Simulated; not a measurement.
**Zn3CdS4 under compression: one row to predict**

It was reached by relaxing an invented guess, and it needn't be the stable form of this composition.

All numbers below come from an electronic-structure code, DFT PBE, scalar-relativistic, plane waves, PAW. The final run on the 8-atom cell used 420 eV, a Γ-centred 12×12×2 mesh, 0.02 eV smearing and no spin polarisation.

```
CELL_PARAMETERS angstrom
3.92010 0.00000 0.00000
-1.96005 3.39491 0.00000
0.00000 0.00000 12.96084
ATOMIC_POSITIONS crystal
Zn 0.33333 0.66667 0.50265
Zn 0.66667 0.33333 0.26196
Zn 0.66667 0.33333 0.74279
Cd 0.33333 0.66667 0.00642
S 0.33333 0.66667 0.20319
S 0.33333 0.66667 0.68477
S 0.66667 0.33333 0.44404
S 0.66667 0.33333 0.92417
```

The cell was set to several volumes, with shape and atoms relaxed at each where symmetry leaves them free. Pressure is positive in compression, and energies count from the lowest row.

```csv
row,V (Å³/atom),P (GPa),ΔE (meV/atom),gap on mesh (eV)
1,18.974,10.69,76.9,1.86
2,19.620,?,?,?
3,20.267,4.47,17.0,1.69
4,20.914,2.05,4.0,1.61
5,21.561,-0.01,0.0,1.53
6,22.208,-1.77,3.7,1.44
7,22.855,-3.25,13.9,1.37
8,23.717,-4.89,35.9,1.27
```

Q: Find B = −V·ΔP/ΔV from rows 4 and 6 and from rows 1 and 3, and from the two its slope B′ and its value B0 at zero pressure.

A: Rows 4 and 6 give −(20.914 + 22.208)/2 × (-1.77 − (2.05))/(22.208 − 20.914) = 63.6 GPa at a mean pressure of 0.14 GPa. Rows 1 and 3 give −(18.974 + 20.267)/2 × (4.47 − (10.69))/(20.267 − 18.974) = 94.4 GPa at a mean pressure of 7.58 GPa. So B′ = (94.4 − 63.6)/(7.58 − (0.14)) = 4.14 and B0 = 63.6 − 4.14 × (0.14) = 63.0 GPa. A third-order Birch–Murnaghan fit to all the energies gives B0 = 63.2 GPa and B′ = 4.4.

Q: Estimate the pressure and energy of row 2.

A: From row 5, V0 = 21.561 × (1 + (-0.01)/63.0) = 21.558 Å³/atom. Murnaghan's form P = (B0/B′)·[(V0/V)^B′ − 1] gives (63.0/4.14) × [(21.558/19.620)^4.14 − 1] = 7.26 GPa; the computed pressure is 7.33 GPa, so the estimate is off by -0.07 GPa. The work of compression from row 3, with the mean of the two pressures, gives ΔE = 17.0 + (7.26 + 4.47)/2 × (20.267 − 19.620)/160.2 × 1000 = 40.7 meV/atom (1 eV/Å³ = 160.2 GPa); the computed value is 40.7 meV/atom.

Q: Fit the gap against pressure through the other rows and estimate it at the computed pressure of row 2.

A: Over the 7 rows the mean pressure is 1.0414 GPa and the mean gap is 1.539 eV. The sums of products of deviations are S_xx = 168.5 and S_xy = 6.295, so the slope is 6.295/168.5 = 0.03736 (r = 0.99, rms misfit 0.03 eV). At 7.33 GPa the line gives 1.539 + (0.03736) × (7.33 − 1.0414) = 1.77 eV. The computed value is 1.77 eV, so the line is off by 0.00 eV, less than the largest miss among the fitted rows (0.05 eV).

Kohn–Sham gaps at this level usually fall short of measured ones. All volumes keep the k mesh of the relaxed cell. A later test with randomly moved atoms came back to the same energy, though modes that don't fit the test's cell weren't probed.

Compression widens the gap in every row, as expected for a tetrahedral, wurtzite-like II–VI sulfide. The conduction-band edge is probably built from antibonding cation s and sulfur s states, which shorter bonds push up faster than the mainly sulfur p valence edge.

The gap follows volume almost linearly, but it flattens against pressure because the lattice stiffens as it shrinks, so each further gigapascal buys less bond shortening. The straight line in pressure therefore lies above the computed gaps at both ends of the range and below them in the middle. Its exact hit at row 2 owes much to that row lying near a crossing of line and curve, and extrapolation to higher pressure would probably overestimate the gap.

The smooth equation of state describes the compressibility of this ordered arrangement, but doesn't show that it survives throughout the pressure range, since denser, six-coordinate rocksalt-type structures become competitive in zinc and cadmium sulfides under compression.

Wall time of the runs with 8 atoms in the input, where recorded: PBE cell relaxation, 15 s; PBE fixed-volume relaxation (7 runs), 19 to 25 s each. They ran on 4 threads of AMD EPYC 7R43 (Zen 3). Launch command: `dft run input.yaml --threads 4 --pin off --max-ram 8192MiB --backend cpu --events-out ev --progress --plain --runs-dir out`. This isn't a like-for-like benchmark. The hosts were shared with other jobs. The program was a development build.
